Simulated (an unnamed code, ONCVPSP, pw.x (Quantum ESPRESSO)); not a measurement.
What a changed setting does to a pw.x run (fcc Ge)

Potential: optimised norm-conserving Vanderbilt (ONCV), ONCVPSP 4.0.1.1 (patched build), LDA (Perdew-Wang 92); core [Ar] 3d10, reference 4s2 4p2; waves: 4s: rc 1.55 bohr, ncon 5, nbas 8, qcut 3.3 1/bohr, 2 projectors, debl 3.3 Ha; 4p: rc 2.30 bohr, ncon 5, nbas 9, qcut 3.1 1/bohr, 1 projector; d scattering state at 0.03 Ha: rc 2.35 bohr, ncon 4, nbas 7, qcut 4.7 1/bohr, 2 projectors, debl 2.8 Ha; local part: polynomial inside 1.55 bohr (lpopt 2, dvloc0 6 Ha); core correction: polynomial model core, fcfact 0.4.

The reference run (k-mesh 14³, cutoffs 140/560 Ry, Fermi–Dirac 0.01 Ry, mixing_beta 0.4, conv_thr 1e-9, no spin) gives -0.47 GPa at 18.247 Å³/atom, where all-electron LAPW gives -0.14 GPa. This run, with its own iteration cap, changes ecutwfc (ecutrho with it) to 8, a wrong or extreme entry chosen on purpose.

```
&control
  calculation='scf', prefix='x', pseudo_dir='./', outdir='./tmp', tstress=.true., disk_io='none'
/
&system
  ibrav=0, nat=1, ntyp=1, ecutwfc=8, ecutrho=32, nbnd=9,
  occupations='smearing', smearing='fd', degauss=0.01
/
&electrons
  conv_thr=1e-09, mixing_beta=0.4, electron_maxstep=70
/
ATOMIC_SPECIES
Ge 1.0 Ge.UPF
CELL_PARAMETERS angstrom
  0.00000000 2.08955509 2.08955509
  2.08955509 0.00000000 2.08955509
  2.08955509 2.08955509 0.00000000
ATOMIC_POSITIONS crystal
Ge 0.0000 0.0000 0.0000
K_POINTS automatic
14 14 14 0 0 0
```

```bash
pw.x < Ge.scf.in > Ge.scf.out
```

How does the run end?

It converges in 6 iterations; the free energy moves by +1.90 eV/atom and the pressure by -29.79 GPa. The result is not a property of the crystal.

```
Message from routine setup:
     using ibrav=0 with symmetry is DISCOURAGED, use correct ibrav instead
     lattice parameter (alat)  =       5.5843  a.u.
     unit-cell volume          =     123.1369 (a.u.)^3
     number of electrons       =         4.00
     number of Kohn-Sham states=            9
     kinetic-energy cutoff     =       8.0000  Ry
     charge density cutoff     =      32.0000  Ry
     scf convergence threshold =      1.0E-09
     Exchange-correlation= SLA  PW   NOGX NOGC
     number of k points=   104  Fermi-Dirac smearing, width (Ry)=  0.0100
     iteration #  1     ecut=     8.00 Ry     beta= 0.40
     total energy              =     -11.59973391 Ry
     estimated scf accuracy    <       0.01302456 Ry
     iteration #  2     ecut=     8.00 Ry     beta= 0.40
     total energy              =     -11.59796590 Ry
     estimated scf accuracy    <       0.00372028 Ry
     iteration #  3     ecut=     8.00 Ry     beta= 0.40
     total energy              =     -11.59828530 Ry
     estimated scf accuracy    <       0.00001710 Ry
     iteration #  4     ecut=     8.00 Ry     beta= 0.40
     total energy              =     -11.59829491 Ry
     estimated scf accuracy    <       0.00000009 Ry
     iteration #  5     ecut=     8.00 Ry     beta= 0.40
     total energy              =     -11.59829495 Ry
     estimated scf accuracy    <       0.00000001 Ry
     iteration #  6     ecut=     8.00 Ry     beta= 0.40
     the Fermi energy is     8.1173 ev
!    total energy              =     -11.59829495 Ry
     estimated scf accuracy    <          1.3E-10 Ry
     smearing contrib. (-TS)   =      -0.00230814 Ry
     The total energy is F=E-TS. E is the sum of the following terms:
     one-electron contribution =       4.08791574 Ry
     hartree contribution      =       0.05744885 Ry
     xc contribution           =      -6.45246674 Ry
     ewald contribution        =      -9.28888466 Ry
     convergence has been achieved in   6 iterations
          total   stress  (Ry/bohr**3)                   (kbar)     P=     -302.70
     Message from routine punch:
     Nothing written, as per user request (disk_io='none')
```

The run took about 0.7 s on one core of a shared host (Neoverse-V1, 32 threads, 247 GiB, load 28).

Quantum ESPRESSO was version 7.5.
